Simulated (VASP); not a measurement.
# SrNi2As2 (I4/mmm) in VASP: further runs, part 2 of 2

VASP 6.6.1. Earlier steps stand in the parts before.

## (3) Relaxation of cell and atoms, PBEsol

This run uses another cell than the first one, of 17.16 Å³/atom, 0.975 times its volume.

INCAR

```
  PREC = Accurate
  ENCUT = 600
  EDIFF = 1E-7
  ISMEAR = 1
  SIGMA = 0.1
  LREAL = False
  LASPH = True
  NELM = 80
  ALGO = Normal
  ISIF = 3
  LWAVE = False
  LCHARG = False
  GGA = PS
  IBRION = 2
  NSW = 90
  EDIFFG = -0.005
  KPAR = 2
```

KPOINTS

```
Automatic mesh
0
Gamma
  12 12 12
```

POSCAR

```
SrNi2As2                                
1.0
   -2.0583614650      2.0583614650      5.0625963681
    2.0583614650     -2.0583614650      5.0625963681
    2.0583614650      2.0583614650     -5.0625963681
  Sr              Ni              As            
     1     2     2
Direct
     0.0000000000000000    0.0000000000000000    0.0000000000000000
     0.7500000000000000    0.2500000000000000    0.5000000000000000
     0.2500000000000000    0.7500000000000000    0.5000000000000000
     0.3620804266575094    0.3620804266575094    0.0000000000000000
     0.6379195733424906    0.6379195733424906    0.0000000000000000
```

Potentials or basis: VASP PAW PBE potentials, release 64 (Sr_sv, Ni, As).

Run with:

```sh
$ cat potpaw_PBE.64/Sr_sv/POTCAR potpaw_PBE.64/Ni/POTCAR potpaw_PBE.64/As/POTCAR > POTCAR
$ mpirun -np 2 vasp_std > vasp.out
```

OUTCAR:

```text
PREC = Accurate
   ENCUT = 600
   EDIFF = 1E-7
   ISMEAR = 1
   LREAL = False
   LASPH = True
   NELM = 80
   ISIF = 3
   GGA = PS
   IBRION = 2
   NSW = 90
   EDIFFG = -0.005

 ion  position               nearest neighbor table
   1  0.000  0.000  0.000-   5 3.23   4 3.23   5 3.23   4 3.23   5 3.23   4 3.23   4 3.23   5 3.23
                             2 3.26   3 3.26   2 3.26   3 3.26   2 3.26   2 3.26   3 3.26   3 3.26
   2  0.750  0.250  0.500-   4 2.35   5 2.35   4 2.35   5 2.35   3 2.91   3 2.91   3 2.91   3 2.91
                             1 3.26   1 3.26   1 3.26   1 3.26
   3  0.250  0.750  0.500-   4 2.35   5 2.35   4 2.35   5 2.35   2 2.91   2 2.91   2 2.91   2 2.91
                             1 3.26   1 3.26   1 3.26   1 3.26
   4  0.362  0.362  0.000-   2 2.35   3 2.35   3 2.35   2 2.35   5 2.79   1 3.23   1 3.23   1 3.23
                             1 3.23   1 3.67
   5  0.638  0.638  0.000-   3 2.35   2 2.35   2 2.35   3 2.35   4 2.79   1 3.23   1 3.23   1 3.23
                             1 3.23   1 3.67

[... 275 lines left out ...]
  ext. energy  EPLUGINS =         0.00000000
  ---------------------------------------------------
  free energy    TOTEN  =       -27.85726061 eV

  energy without entropy =      -27.85676469  energy(sigma->0) =      -27.85709530

 E-fermi :   6.4415     XC(G=0): -11.1860

 val. band max:        6.4352554079   @ k =  -0.4167   0.5000   0.4167
 cond. band min:       6.4443096507   @ k =  -0.3333  -0.3333   0.0833
 fundamental gap:      0.0090542428
 Fermi energy:         6.4414995993

 k-point     1 :       0.0000    0.0000    0.0000
  band No.  band energies     occupation
      1     -28.3144      2.00000
      2     -10.4818      2.00000
      3     -10.4086      2.00000
      4     -10.4086      2.00000
      5      -6.6873      2.00000
      6      -3.9113      2.00000
[... 637 lines left out ...]
     23      10.0594      0.00000
     24      10.1884      0.00000

 [... further k-points ...]
[... 5 lines left out ...]
  --------------------------------------------------------------------------------------
  -------------------------------------------------------------------------------------
  Total        0.0010789      0.0010789      0.0023617      0.0000000     -0.0000000     -0.0000000
  in kB        0.0201247      0.0201247      0.0440525      0.0000000     -0.0000000     -0.0000000
  external PRESSURE =       0.0281006 kB  Pullay stress =       0.0000000 kB
[... 20 lines left out ...]
  FREE ENERGIE OF THE ION-ELECTRON SYSTEM (eV)
  ---------------------------------------------------
  free  energy   TOTEN  =       -27.8572606107 eV

  energy  without entropy=      -27.8567646861  energy(sigma->0) =      -27.85709530

 reached required accuracy - stopping structural energy minimisation
```

OSZICAR:

```text
N       E                     dE             d eps       ncg     rms          rms(c)
DAV:   1     0.302125562009E+03    0.30213E+03   -0.20318E+04  7824   0.201E+03
[... 31 lines left out ...]
DAV:   2    -0.278587021108E+02   -0.89514E-03   -0.14124E-02  9448   0.180E+00    0.320E-01
DAV:   3    -0.278572702295E+02    0.14319E-02   -0.63104E-03  9360   0.125E+00    0.448E-02
DAV:   4    -0.278572669118E+02    0.33177E-05   -0.33746E-04  9696   0.929E-02    0.499E-02
DAV:   5    -0.278572616604E+02    0.52514E-05   -0.20032E-05 13344   0.545E-02    0.379E-02
DAV:   6    -0.278572607369E+02    0.92344E-06   -0.37051E-06 12424   0.168E-02    0.198E-02
DAV:   7    -0.278572605976E+02    0.13937E-06   -0.38509E-06 12600   0.252E-02    0.122E-03
DAV:   8    -0.278572606107E+02   -0.13169E-07   -0.51852E-07  8336   0.459E-03
   3 F= -.27857261E+02 E0= -.27857095E+02  d E =-.409744E-04
```

CONTCAR:

```text
SrNi2As2
   1.00000000000000
    -2.0592027564875282    2.0592027564875282    5.0642077115887778
     2.0592027564875282   -2.0592027564875282    5.0642077115887778
     2.0592027564875282    2.0592027564875282   -5.0642077115887778
  Sr              Ni              As
     1     2     2
Direct
     0.0000000000000000    0.0000000000000000    0.0000000000000000
     0.7500000000000000    0.2500000000000000    0.5000000000000000
     0.2500000000000000    0.7500000000000000    0.5000000000000000
     0.3620993412464770    0.3620993412464770    0.0000000000000000
     0.6379006587535230    0.6379006587535230    0.0000000000000000

  0.00000000E+00  0.00000000E+00  0.00000000E+00
  0.00000000E+00  0.00000000E+00  0.00000000E+00
  0.00000000E+00  0.00000000E+00  0.00000000E+00
  0.00000000E+00  0.00000000E+00  0.00000000E+00
  0.00000000E+00  0.00000000E+00  0.00000000E+00
```

Run time: 8.1 min. Hardware: 2 MPI ranks of Intel Xeon 6975P-C (Granite Rapids), shared host; peak memory 0.67 GiB.

Results:

- Free energy: -27.8573 eV
- Relaxed volume: 17.18 Å³/atom
- Relaxed cell: a = 5.842 Å, b = 5.842 Å, c = 5.842 Å, α = 138.72°, β = 138.72°, γ = 59.80°
- Space group after relaxing (to 0.05 Å): I4/mmm (No. 139)
- Energy gained by relaxing: 0.0 meV/atom
- Ionic steps: 3
- Pressure after relaxing: 0.0 GPa
- Band gap on the k mesh: none (metal or under the smearing width)

Forces on the atoms (eV/Å):
```
Sr   0.000  0.000  0.000
Ni   0.000  0.000  0.000
Ni   0.000  0.000  0.000
As   0.000  0.000 -0.002
As   0.000  0.000  0.002
```

Final structure:
```
Sr Ni As
1.0
    -2.05920    2.05920    5.06421
     2.05920   -2.05920    5.06421
     2.05920    2.05920   -5.06421
Sr Ni As
1 2 2
Direct
  0.00000 0.00000 0.00000
  0.75000 0.25000 0.50000
  0.25000 0.75000 0.50000
  0.36210 0.36210 0.00000
  0.63790 0.63790 0.00000
```

Levels at points of the mesh, in eV from the Fermi level:
```
           k point  band 17  band 18  band 19  band 20  band 21  band 22  band 23  band 24
(0.00, 0.00, 0.00)    -1.32    -1.32    -0.86     0.58     1.06     1.06     2.92     2.97
(0.50, 0.00, 0.00)    -1.69    -1.35    -0.15     0.51     0.93     0.99     2.54     3.31
(0.50, 0.50, 0.00)    -1.56    -1.34    -1.32    -0.72    -0.67     0.25     3.95     4.49
(0.50, 0.50, 0.50)    -1.15    -0.86     0.30     0.45     0.87     2.06     2.07     2.07
```

Caveat: the PAW data sets were made with another functional, which shifts forces and pressure a little. Spin polarisation is off, so any magnetic state and its effect on volume and gap are missing.
